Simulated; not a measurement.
Computed with DFT PBE, scalar-relativistic, plane waves, PAW. Cutoff 420 eV, Γ-centred meshes of about 0.25 Å⁻¹ or finer for metals and 0.3 Å⁻¹ for insulators (2π included), Gaussian smearing. No spin polarisation.

Relaxed structures of Ga2As3, with energies over the first row. Coordination counts As atoms around Ga (those within 1.25 times the shortest such distance or 1.15 times the sum of covalent radii, 1.27 where that leaves under three; a plus sign parts nearer from farther groups).

```csv
#,form,sites,V (Å³/atom),coordination,ΔE (meV/atom)
1,P3m1,"Ga 1a, 1b, 1b, 1c; As 1c, 1a, 1b, 1a, 1b, 1c",23.4,Ga 4,0
2,P-3m1,"Ga 2d, 2c; As 2c, 2d, 2d",24.1,Ga 4,119
```

A further structure, relaxed alike:

```
CELL_PARAMETERS angstrom
1.92639 1.11220 8.07730
-1.92639 1.11220 8.07730
0.00000 -2.22441 8.07730
ATOMIC_POSITIONS crystal
Ga 0.39230 0.39230 0.39230
Ga 0.60770 0.60770 0.60770
As 0.80521 0.80521 0.80521
As 0.19479 0.19479 0.19479
As 0.00000 0.00000 0.00000
```

Question: Where does it fall in the ranking, and at what energy?

Answer: It is the highest, 199 meV/atom above row 1, with space group R-3m (No. 166) and 20.8 Å³/atom; it is of the tetradymite type. Counting As atoms around Ga, this cell has Ga 3+3 and row 1 has Ga 4. This cell and row 1 both hold As–As nets. Ga is surrounded by 3 As at 2.64 Å and 3 As at 2.94 Å; As on a site of symmetry 3m has 3 As at 2.61 Å and 3 Ga at 2.94 Å; around As on a site of symmetry -3m lie 6 Ga at 2.64 Å.

Weakly bound directions are ill-defined at this level, which has no dispersion term (P3m1, P-3m1), and this can change margins and order among such cells. In R-3m an odd number of electrons in the primitive cell allows no gap without spin; a larger cell or a magnetic state could open one. With atoms moved at random, row 1 came back. Row 2 and the further cell had no clear such test and can be saddle points.

Wall time of the runs, where recorded: PBE cell relaxation (3 runs, 5 to 10 atoms), 2.6 to 5.2 min each on one thread; PBE phonon run, 34 min on 3 threads. They ran on Intel Xeon 6975P-C (Granite Rapids). Launch command of the longest: `dft run input.yaml --threads 3 --pin off --max-ram 7680MiB --backend cpu --events-out ev --progress --plain --runs-dir out`. This isn't a like-for-like benchmark. The hosts were shared with other jobs. The program was a development build.
